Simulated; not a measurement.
## Band structure of Cu2S

```yaml
crystal:
  lattice:
    - [0.00000, 2.78848, 2.78848]
    - [2.78848, 0.00000, 2.78848]
    - [2.78848, 2.78848, 0.00000]
  atoms:
    - { symbol: S, position: [0.00000, 0.00000, 0.00000] }
    - { symbol: Cu, position: [0.25000, 0.25000, 0.25000] }
    - { symbol: Cu, position: [0.75000, 0.75000, 0.75000] }
```

Atoms are numbered in the order listed.

The structure comes from a relaxation in the same program, started in the fluorite type, and has space group Fm-3m. Whether it is a known phase or the ground state wasn't checked.

The calculation used an electronic-structure code, DFT, PBE, all-electron LAPW, scalar-relativistic.

Settings: a Γ-centred 12×12×12 k mesh, Fermi–Dirac smearing of 0.03 eV, basis error target 0.5 meV/atom, no spin polarisation.

Points in fractions of the reciprocal vectors of this cell: Γ (0, 0, 0), X (0.5, 0, 0.5), U (0.625, 0.25, 0.625), K (0.375, 0.375, 0.75), L (0.5, 0.5, 0.5), W (0.5, 0.25, 0.75). The path joins them by straight lines in the order Γ–X–U–K–Γ–L–W–X; legs that retrace an earlier one aren't tabulated. Energies are in eV from the Fermi level.

Q: List the levels at W between -14 and 5.5 eV.

A: -6.82 (×2), -5.50, -3.53, -3.30 (×2), -2.71 (×2), -2.54, -2.46, -2.38, -1.65 (×2), 4.01, 4.38 (×2), 4.74.

Q: List the levels at Γ between -14 and 5.5 eV.

A: -5.69 (×3), -3.72 (×2), -2.29 (×3), -1.83 (×2), -0.97, -0.02 (×3), 3.30 (×3).

Q: List the levels at L between -14 and 5.5 eV.

A: -7.65, -5.47 (×2), -3.06 (×2), -2.83, -2.79 (×2), -2.72 (×2), -2.58, -0.55 (×2), 0.51, 4.51 (×2).

Q: What is the band gap?

A: None at this level of theory (metallic, semimetallic, or a small gap that the functional closes).

Cost: the run behind this (3 atoms in its input) took 48 s of wall time on one thread of Arm Neoverse V2. The command was `dft run input.yaml --threads 1 --pin off --max-ram 3072MiB --backend cpu --events-out ev --progress --plain --runs-dir out`. The host was shared, and the program was a development build.
